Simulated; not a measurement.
## Abstraction of Cl: C4H9Cl + SnH2Cl → C4H9 + SnH2Cl2

Species: C4H9Cl `CCCCCl`, singlet; SnH2Cl `[Cl][SnH2]`, doublet; C4H9 (1-butyl radical) `[CH2]CCC`, doublet; SnH2Cl2 `[Cl][SnH2][Cl]`, singlet. A radical takes Cl: the energy is the difference in strength between the C–Cl bond broken and the Sn–Cl bond made.

Shapes, held fixed at every level: PBE0-D4/def2-TZVP. Flexible molecules stand in one conformer, not always the lowest. Programs: an electronic-structure code. The zero-point and thermal change to 298 K, harmonic and unscaled (PBE0-D4/def2-TZVP), is -8.2 kJ/mol.

```json
{"level": "MP2/def2-SVP", "kind": "perturbation theory", "ΔH(298 K) (kJ/mol)": "-23.1", "core time (sum over the molecules)": "–"}
{"level": "MP2/def2-TZVPP", "kind": "perturbation theory", "ΔH(298 K) (kJ/mol)": "-23.8", "core time (sum over the molecules)": "–"}
{"level": "r2SCAN-D4/def2-TZVPP", "kind": "meta-GGA", "ΔH(298 K) (kJ/mol)": "-36.3", "core time (sum over the molecules)": "57 s"}
{"level": "B3LYP-D4/def2-TZVPP", "kind": "global hybrid", "ΔH(298 K) (kJ/mol)": "-26.3", "core time (sum over the molecules)": "64 s"}
{"level": "PBE0-D4/def2-TZVPP", "kind": "global hybrid", "ΔH(298 K) (kJ/mol)": "-25.7", "core time (sum over the molecules)": "47 s"}
{"level": "r2SCAN0-D4/def2-TZVPP", "kind": "global hybrid", "ΔH(298 K) (kJ/mol)": "-38.9", "core time (sum over the molecules)": "76 s"}
{"level": "B2PLYP/def2-TZVPP", "kind": "double hybrid", "ΔH(298 K) (kJ/mol)": "-29.2", "core time (sum over the molecules)": "77 s"}
```

B2PLYP/def2-TZVPP gives ΔH(298 K) = -29.2 kJ/mol; the levels span -38.9 to -23.1. The median of the levels is -26.3. No measured value is set beside it here. Open shells run unrestricted. For atoms past krypton def2 sets carry core potentials with scalar relativity. Outer-core shells of Sn are correlated, in sets that cover them unevenly. Core time is wall time times threads, on shared x86 and Arm servers, and rough.

Timing: 32 timed runs behind this (inputs of 4 to 14 atoms) needed 1 s to 2.7 min of wall time each (median 3.7 s), on 2 to 4 threads of Arm Neoverse V1 or Intel Xeon 6975P-C (where recorded). Among them: PBE0-D4/def2-TZVPP single point (4 runs), 1 to 4.6 s each; B3LYP-D4/def2-TZVPP single point (4 runs), 1.2 to 5.5 s each; r2SCAN0-D4/def2-TZVPP single point (4 runs), 1.8 to 7.5 s each; PBE0-D4/def2-TZVP vibrational analysis (4 runs), 9.5 s to 2.7 min each. Each time covers all that its run computed. Some hosts were shared, and the program was a development build.
